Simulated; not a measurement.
The elements of this relaxed trial crystal are hidden behind letters.

```
lattice vectors (Å)
   1.5364    0.8870    7.5965
  -1.5364    0.8870    7.5965
   0.0000   -1.7741    7.5965
fractional positions
X 0.4367 0.4367 0.4367
X 0.5633 0.5633 0.5633
X 0.0000 0.0000 0.0000
Z 0.7236 0.7236 0.7236
Z 0.2764 0.2764 0.2764
```

Level of theory: DFT PBE, scalar-relativistic, plane waves, PAW. Settings of the last relaxation (5-atom cell): 420 eV, 12×12×12 k points, Gaussian smearing of 0.10 eV, no spin polarisation.

- Space group: R-3m (No. 166)
- Conventional cell: a = 3.073 Å, c = 22.789 Å
- Volume per atom: 12.42 Å³
- Density: 4.48 g/cm³
- Energy over the elements: −0.70 eV/atom
- Gap on the 12×12×12 mesh of the 5-atom cell: 0 eV (a metal)

Energies are uncorrected and count from the elements' standard states at the same level.

Q: X is a d-block element of period 4 and Z is a p-block element of period 2. Which elements are they?

A: X = Ti, Z = C, so the formula is Ti3C2. Density times volume gives a mean mass of 4.48 × 12.42/1.6605 = 33.5 u per atom, and this set has 33.5 u. Among the elements that the hints allow, noble gases aside, only these give it. Ti on a site of symmetry 3m has 3 C at 2.07 Å and 4 Ti at 2.89–2.95 Å; Ti on a site of symmetry -3m is surrounded by 6 C at 2.20 Å; C is surrounded by 3 Ti at 2.07 Å and 3 Ti at 2.20 Å.

Symmetry constrained the relaxation, so the result can be a saddle point. Another cell of Ti3C2 relaxed alike, in P-3m1, lies 36 meV/atom lower, so this cell isn't the stable form at this level.

Wall-clock times with 5 atoms in the input, where recorded: PBE single point (2 runs), 4 to 11 s each; PBE cell relaxation (3 runs), 48 s to 2.5 min each. They ran on one thread of Intel Xeon Platinum 8259CL (Skylake/Cascade Lake). Launch command: `dft run input.yaml --threads 1 --pin off --max-ram 2560MiB --backend cpu --events-out ev --progress --plain --runs-dir out`. The times give a sense of scale, and aren't a controlled comparison. The hosts were shared with other jobs. The program was a development build.
